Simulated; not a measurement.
**CdGa$_{2}$Se$_{4}$ in the program, settings compared**

Run with:

```bash
dft run input.yaml --threads 1 --pin off --max-ram 2560MiB --backend cpu --events-out ev --progress --plain --runs-dir out
```

Input:

```yaml
crystal:
  lattice:
    - [0.0, 5.772803, 0.0]
    - [5.772803, 0.0, 0.0]
    - [2.886401, 2.886401, -5.444516]
  atoms:
    - { symbol: Ga, position: [0.75, 0.25, 0.5] }
    - { symbol: Se, position: [0.375, 0.375, 0.75] }
    - { symbol: Se, position: [0.625, 0.125, 0.25] }
    - { symbol: Se, position: [0.875, 0.875, 0.75] }
    - { symbol: Se, position: [0.125, 0.625, 0.25] }
    - { symbol: Ga, position: [0.5, 0.5, 0.0] }
    - { symbol: Cd, position: [0.0, 0.0, 0.0] }
  symmetry: { tolerance: 0.0003 }
kpoints:
  mp_grid: { grid: [4, 4, 4], shift: [0, 0, 0] }
magnetization:
  spin_polarized: false
scf:
  occupations: { method: fermi_dirac }
hamiltonian:
  pseudopotentials: { kind: paw }
  xc: r2scan
basis:
  ecutwfc: 500
output:
  forces: true
  stress: true
  eigenvalues: true
```

Origin of the cell: a known structure type with other elements, at an estimated volume, so it need not be a known compound.

The smearing width isn't typed, so it takes its default of 0.1 eV.

Output of this run (shortened):

```
Pseudopotentials: kind: paw
Pseudopotential: Ga, paw, valence charge 13, recommended cutoff 500 eV (meta_gga), Ga.paw
Pseudopotential: Se, paw, valence charge 16, recommended cutoff 500 eV (meta_gga), Se.paw
Pseudopotential: Cd, paw, valence charge 20, recommended cutoff 500 eV (meta_gga), Cd.paw
Functional definition: r2SCAN
  exchange = r2scan_x(k0 = k0, k1 = k1, a1 = a1)
  correlation = r2scan_c
Crystal: 7 atoms, lattice volume = 181.440 Å³
Basis set: ecut = 500 eV, 4659 PW (Γ), exchange–correlation on 180×180×200 points (64 copies of the dense FFT grid, shifted against one another)
Bands: 66, of which v1, the nominal top of the filled ones, is band 55 counted from 1 (54 counted from 0)
Symmetry: 4 space group operations
[… 11 lines left out …]
Initial density: superposition of atomic densities (neutral atoms: chi_scale 0, normalization atom), corrected by the library's trained network
Functional: x = r2scan, c = r2scan; τ floored in thin density (d = 2e-4 eV/Å³)
SCF iter   1: F=—  HF=-37765.660977 eV  Δρ=6.83e-3  dr2=4.53e-2  dr2_τ=3.08e-2  defer=12
SCF iter   2: F=—  HF=-37765.689434 eV  Δρ=2.82e-3  dr2=1.14e-2  dr2_τ=5.69e-4  defer=30
SCF iter   3: F=—  HF=-37765.690240 eV  Δρ=1.49e-3  dr2=2.24e-3  dr2_τ=8.37e-5  defer=16
SCF iter   4: F=—  HF=-37765.690386 eV  Δρ=2.53e-4  dr2=1.18e-4  dr2_τ=5.16e-6  defer=16
SCF iter   5: F=—  HF=-37765.690418 eV  Δρ=1.09e-4  dr2=2.15e-5  dr2_τ=5.44e-7  defer=16
SCF iter   6: F=—  HF=-37765.690386 eV  Δρ=2.42e-5  dr2=1.64e-6  dr2_τ=2.77e-8  defer=16
SCF iter   7: F=—  HF=-37765.690387 eV  Δρ=1.26e-5  dr2=2.25e-7  dr2_τ=1.48e-8  defer=16
SCF iter   8: F=-37765.690387 eV  HF=-37765.690387 eV  Δρ=3.22e-6  dr2=1.67e-8  dr2_τ=3.46e-10
SCF 1 converged in 8 iterations: F = -37765.690387 eV  dr2 = 1.67e-8
SCF converged after 8 iterations
Free energy (F): -37765.690387 eV
Harris-Foulkes:  -37765.690387 eV  (|F-HF|=1.21e-8)
Internal energy: -37765.690356 eV  (E = F + TS)
E sigma→0 (E₀):  -37765.690372 eV
Entropy (-TS):   -0.000031 eV (-0.004 meV/atom)
Fermi energy:    7.392166 eV
--- Per-component energies (eV) ---
  E_band       = -2340.985725
  E_kinetic    = 1212.957440
  E_local      = -18865.303138  (includes V_loc(G=0)·N_el)
  E_nonlocal   = -1490.243008
  E_hartree    = 9067.359231
  E_xc         = -686.577898
  E_vxc        = -788.544890  (∫ρ·V_xc dr)
  E_paw        = -15817.204645  (= ΣΔE_a)
  E_vpaw       = -588.993037  (= ΣTr[D̂ρ^β])
  E_aug_tail   = -0.000897  (compensation charges beyond the density's cutoff)
  E_vtau       = 44.420866  (kinetic-family band-sum trace: ∫τ·v_τ [+ j·A + Jᵃ·Aᵃ] dr)
  E_ewald      = -11177.747450
  E_core_change = -8.929991  (= ΣΔE_core)
  E_smearing   = -0.000031  (= −TS)
  Σ components = -37765.690387   (vs F -37765.690387, Δ=0.00e0)
--- Forces (eV/Å), atoms counted from 1 ---
  atom   1  Ga     0.000000     0.000000     0.000000
  atom   2  Se     1.172279     1.297032     1.309820
  atom   3  Se     1.297032    -1.172279    -1.309820
  atom   4  Se    -1.172279    -1.297032     1.309820
  atom   5  Se    -1.297032     1.172279    -1.309820
  atom   6  Ga     0.000000     0.000000     0.000000
  atom   7  Cd     0.000000     0.000000     0.000000
  max |Σ_I F_I| component: 1.07e-16 eV/Å
--- Stress (GPa, compression-positive) ---
        2.930487       0.000001       0.000000
       -0.000001       2.930487       0.000000
        0.000000       0.000000       3.461418
  P = ⅓ Tr σ = 3.1075 GPa (31.075 kbar)
```

The same input was run again with these changes:

1. `scf.lower_state_search` default → light; `kpoints.mp_grid.grid` [4, 4, 4] → [5, 5, 5]; `accuracy` default → medium
2. `hamiltonian.pseudopotentials` { kind: paw } → { kind: nc, accuracy: standard }
3. `basis.ecutwfc` 500 → "550 eV"
4. `scf.initial_density.chi_scale` default → 0.1; `scf.occupations.method` fermi_dirac → methfessel_paxton; `scf.occupations.width` default → 0.05

```tsv
run	end	SCF iterations	P (GPa)	max force component (eV/Å)	moment (μB)	ΔE(σ→0) (meV/atom)
base	converged	8	3.11	1.310	–	0
1	converged	8	3.11	1.310	–	-0.24
2	converged	9	-0.38	1.344	–	–
3	converged	8	3.11	1.310	–	-0.46
4	converged	9	3.11	1.310	–	0.00
```

Energies are compared only where functional, datasets, charge and starting cell are the same.

Run 2: the cutoff lies below the datasets' advice; the norm-conserving files were made for PBE, not for this functional.

Time of the base run: 16 s of wall time on 1 CPU thread(s) of a shared host, from the program's own first density.
